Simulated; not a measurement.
# Calculated with an electronic-structure code: ZrGeS, relaxation

The command:

```bash
dft run input.yaml --threads 2 --pin off --max-ram 3584MiB --backend cpu --events-out ev --progress --plain --runs-dir out
```

The input file (plane waves):

```yaml
crystal:
  lattice:
    - [3.688039, 0.0, 0.0]
    - [0.0, 3.688039, 0.0]
    - [0.0, 0.0, 8.111336]
  atoms:
    - { symbol: S, position: [0.0, 0.0, 0.0] }
    - { symbol: S, position: [0.5, 0.5, 0.0] }
    - { symbol: Ge, position: [0.0, 0.5, 0.635] }
    - { symbol: Ge, position: [0.5, 0.0, 0.365] }
    - { symbol: Zr, position: [0.0, 0.5, 0.284] }
    - { symbol: Zr, position: [0.5, 0.0, 0.716] }
  symmetry: { tolerance: 0.0003 }
kpoints:
  mp_grid: { grid: [7, 7, 3], shift: [0, 0, 0] }
magnetization:
  spin_polarized: false
scf:
  occupations: { method: cold, width: 0.0557 }
  lower_state_search: "off"
hamiltonian:
  pseudopotentials: { kind: paw }
  xc: pbe
basis:
  ecutwfc: 420
  fft_grid_basis: typed
relax:
  max_steps: 40
output:
  forces: true
  stress: true
  eigenvalues: true
  bader: true
  populations: true
  elf: true
  write_potential: true
  volumetric_format: npy
  dos:
    e_range: [-12, 8]
    de: 0.05
    projected: { site_lists: { Ge: [Ge], S: [S], Zr: [Zr] } }
  write_density: true
checkpoint:
  read: saved_state
```

Origin of the cell: a known structure type with other elements, at an estimated volume, so it need not be a known compound.

The saved state is a converged single point of the same cell.

Steps:

| step | ΔF (meV/atom) | max force component (eV/Å) | SCF iterations | step was |
| --- | --- | --- | --- | --- |
| 1 | 0.0 | 2.261 | 6 | accepted |
| 2 | -137.2 | 1.398 | 8 | accepted |
| 3 | -203.5 | 0.119 | 7 | accepted |
| 4 | -204.4 | 0.016 | 6 | accepted |
| 5 | -204.4 | 0.003 | 5 | accepted |

Step 1, with forces in eV/Å:

```xyz
6
Lattice="3.688 0.000 0.000 0.000 3.688 0.000 0.000 0.000 8.111" Properties=species:S:1:pos:R:3:forces:R:3 pbc="T T T" step=1
S     0.000    0.000    0.000    0.000    0.000    0.000
S     1.844    1.844    0.000    0.000    0.000    0.000
Ge    0.000    1.844    5.151    0.000    0.000   -0.647
Ge    1.844    0.000    2.961    0.000    0.000    0.647
Zr    0.000    1.844    2.304    0.000    0.000   -2.261
Zr    1.844    0.000    5.808    0.000    0.000    2.261
```

Step 2, with forces in eV/Å:

```xyz
6
Lattice="3.688 0.000 0.000 0.000 3.688 0.000 0.000 0.000 8.111" Properties=species:S:1:pos:R:3:forces:R:3 pbc="T T T" step=2
S     0.000    0.000    0.000    0.000    0.000    0.000
S     1.844    1.844    0.000    0.000    0.000    0.000
Ge    0.000    1.844    5.095    0.000    0.000   -0.853
Ge    1.844    0.000    3.016    0.000    0.000    0.853
Zr    0.000    1.844    2.109    0.000    0.000   -1.398
Zr    1.844    0.000    6.003    0.000    0.000    1.398
```

Step 3, with forces in eV/Å:

```xyz
6
Lattice="3.688 0.000 0.000 0.000 3.688 0.000 0.000 0.000 8.111" Properties=species:S:1:pos:R:3:forces:R:3 pbc="T T T" step=3
S     0.000    0.000    0.000    0.000    0.000    0.000
S     1.844    1.844    0.000    0.000    0.000    0.000
Ge    0.000    1.844    4.900    0.000    0.000   -0.116
Ge    1.844    0.000    3.211    0.000    0.000    0.116
Zr    0.000    1.844    1.952    0.000    0.000   -0.119
Zr    1.844    0.000    6.160    0.000    0.000    0.119
```

Step 4, with forces in eV/Å:

```xyz
6
Lattice="3.688 0.000 0.000 0.000 3.688 0.000 0.000 0.000 8.111" Properties=species:S:1:pos:R:3:forces:R:3 pbc="T T T" step=4
S     0.000    0.000    0.000    0.000    0.000    0.000
S     1.844    1.844    0.000    0.000    0.000    0.000
Ge    0.000    1.844    4.874    0.000    0.000   -0.016
Ge    1.844    0.000    3.237    0.000    0.000    0.016
Zr    0.000    1.844    1.939    0.000    0.000    0.003
Zr    1.844    0.000    6.172    0.000    0.000   -0.003
```

Step 5, with forces in eV/Å:

```xyz
6
Lattice="3.688 0.000 0.000 0.000 3.688 0.000 0.000 0.000 8.111" Properties=species:S:1:pos:R:3:forces:R:3 pbc="T T T" step=5
S     0.000    0.000    0.000    0.000    0.000    0.000
S     1.844    1.844    0.000    0.000    0.000    0.000
Ge    0.000    1.844    4.870    0.000    0.000    0.003
Ge    1.844    0.000    3.242    0.000    0.000   -0.003
Zr    0.000    1.844    1.939    0.000    0.000   -0.003
Zr    1.844    0.000    6.172    0.000    0.000    0.003
```

* Free energy lowered by: 204.4 meV/atom
* Final pressure: 1.18 GPa
* Relaxation steps listed: 5
* Gap on the mesh: none (metal)

Caveats: no moments, though an odd count or open d shells may carry them; the SCF threshold is looser than advised for a stress; the relaxation held the start's symmetry, so the end may be a saddle point.

It ran for 35 s on 2 threads of Arm Neoverse V1, with other jobs on the host, peak memory 0.46 GiB, from a saved density.
